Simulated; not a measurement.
Computed with DFT PBE, scalar-relativistic, plane waves, PAW. The screen uses 420 eV, coarse Γ-centred meshes (up to 0.6 Å⁻¹ on the start cell), Gaussian smearing of 0.15 eV, tolerances of 0.08 eV/Å and 0.8 GPa and 16 steps at most, with the symmetry of each start kept. No spin polarisation. Energies are free energies per atom, good to about 0.1 eV/atom between metallic cells, end volumes are rough, and groups of ends are read at 0.1 Å.

Two unrelaxed guesses for Tl₃ICl₂:

A.

```yaml
crystal:
  lattice:
    - [5.19991, 0.00000, 0.00000]
    - [0.00000, 4.58812, 4.24382]
    - [0.00000, -4.58812, 4.24382]
  atoms:
    - { symbol: Tl, position: [0.00000, 0.50642, 0.75232] }
    - { symbol: Tl, position: [0.00000, 0.75232, 0.50642] }
    - { symbol: Tl, position: [0.00000, 0.26656, 0.26656] }
    - { symbol: I, position: [0.50000, 0.37745, 0.37745] }
    - { symbol: Cl, position: [0.00000, 0.08999, 0.92763] }
    - { symbol: Cl, position: [0.00000, 0.92763, 0.08999] }
```

B.

```yaml
crystal:
  lattice:
    - [5.07976, 0.00000, 0.00000]
    - [-2.53988, 4.39920, 0.00000]
    - [0.00000, 0.00000, 8.68974]
  atoms:
    - { symbol: Tl, position: [0.33333, 0.66667, 0.50000] }
    - { symbol: Tl, position: [0.66667, 0.33333, 0.50000] }
    - { symbol: Tl, position: [0.00000, 0.00000, 0.50000] }
    - { symbol: I, position: [0.00000, 0.00000, 0.00000] }
    - { symbol: Cl, position: [0.00000, 0.00000, 0.73125] }
    - { symbol: Cl, position: [0.00000, 0.00000, 0.26875] }
```

Question: Does the order of the two change on relaxation?

Answer: As given, B is lower by 1.03 eV/atom. Relaxed, A is lower by 0.61 eV/atom, so the order turns round. A goes from Amm2 at 33.7 Å³/atom to Amm2 at 51.7 Å³/atom and gains 3.27 eV/atom. B goes from P6/mmm at 32.4 Å³/atom to P6/mmm at 51.3 Å³/atom and gains 1.64 eV/atom. The closest pair in A goes from Cl–Cl at 1.49 Å to Tl–Cl at 2.89 Å. The closest pair in B goes from Tl–Cl at 2.01 Å to I–Cl at 2.60 Å. At the end: counting Cl or I atoms around Tl (for each partner element, those within 1.25 times its shortest distance or 1.15 times the sum of covalent radii, where it is the nearest in units of that sum or under 1.3; the shortest distance is added where it is long for a bond; a slash parts the counts of unlike sites), A has Tl 4/4 from 2.9 Å and B has Tl 2/6 from 4.4 Å.

These runs have no spin–orbit coupling, which can matter for I and Tl.

Cost: of two of the runs behind this (PBE cell relaxation; inputs of 6 atoms), the shorter took 1.9 min of wall time and the longer 3.9 min, on one thread of Intel Xeon at 2.5 GHz (Skylake/Cascade Lake). Launch command: `dft run input.yaml --threads 1 --pin off --max-ram 2560MiB --backend cpu --events-out ev --progress --plain --runs-dir out`. The hosts were shared with other jobs. The program was a development build.
